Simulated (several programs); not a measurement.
## What each method gives for HgI2 (2H monolayer)

A free-standing 2H monolayer of HgI2, relaxed with r2SCAN in the unnamed code, was computed with several methods. In-plane lattice: a = 4.197 Å, b = 4.197 Å, γ = 120.0°; thickness between the outer nuclei 3.82 Å. Around Hg lie 6 I at 3.08 Å; around I lie 3 Hg at 3.08 Å. Spin-unpolarised throughout. Whether this structure exists isn't addressed.

```xyz
3
Lattice="4.1973 0.0000 0.0000 -2.0986 3.6350 0.0000 0.0000 0.0000 30.8336" Properties=species:S:1:pos:R:3 pbc="T T F"
Hg    0.0000    2.4233    9.0000
I     2.0986    1.2117   10.9076
I     2.0986    1.2117    7.0924
```
The sheet repeats along a and b alone.

Gaps and times are for a single point on this cell. Times are rough, from shared hosts (AMD EPYC 7R13 Processor; Arm Neoverse N1; NVIDIA H100 80GB HBM3), and each method has its own mesh and cell size. PM6 (MOPAC), PM7 (MOPAC), GFN1-xTB (tblite), GFN2-xTB (tblite) treat a cluster of cells at its zone centre, which samples few k points: where these miss a band edge, the gap comes out too large for that reason alone. Gaps from k meshes are read at a limited set of points (mesh, symmetry points, PBE's band edges), so each method's own least gap may be somewhat smaller. xTB and the PM methods were fitted mostly to molecules, and can miss a solid's gap by electronvolts. Minimal bases can be far off for gaps. Times of the plane-wave ladder aren't listed, since it ran on unlike processors and cards. GLLB-SC's gap includes the derivative discontinuity. d marks a direct gap, i an indirect one (no mark: not told apart), a dash a value that wasn't computed or didn't pass its checks.

| method | kind | gap (eV) | atoms computed | processor time |
| --- | --- | --- | --- | --- |
| GFN1-xTB (tblite) | tight binding | 3.98 | cluster | – |
| PM6 (MOPAC) | semi-empirical | 6.92 | cluster | – |
| GFN2-xTB (tblite) | tight binding | 2.47 | cluster | – |
| PM7 (MOPAC) | semi-empirical | 6.50 | cluster | – |
| PBE/single zeta (GPAW) | small basis | 1.35 i | 3 | – |
| light PBE (260 eV and a coarse mesh) | light plane-wave | 1.00 i | 3 | 13 s |
| PBE+SOC | semilocal | 0.68 i | 3 | – |
| LDA | semilocal | 0.89 i | 3 | – |
| HSE06 | hybrid | 1.76 i | 3 | – |
| PBE0 | hybrid | 2.45 i | 3 | – |
| PBE | semilocal | 1.00 i | 3 | – |
| Hartree-Fock | exact exchange | 7.47 i | 3 | – |
| HSE06+SOC | hybrid | 1.38 i | 3 | – |
| r2SCAN0 | hybrid | 2.60 i | 3 | – |
| r2SCAN | semilocal | 1.24 i | 3 | – |
| GLLB-SC (GPAW) | model potential | 1.70 | 3 | – |

Against HSE06 (1.76 eV) and with closed or daggered gaps left aside, the nearest gap at the points sampled is that of GLLB-SC (GPAW) (-0.06 eV) and the farthest that of Hartree-Fock (+5.71 eV). HSE06 is only a yardstick of convenience, and nearness to it can be luck.

Only the rows marked +SOC include spin-orbit coupling.
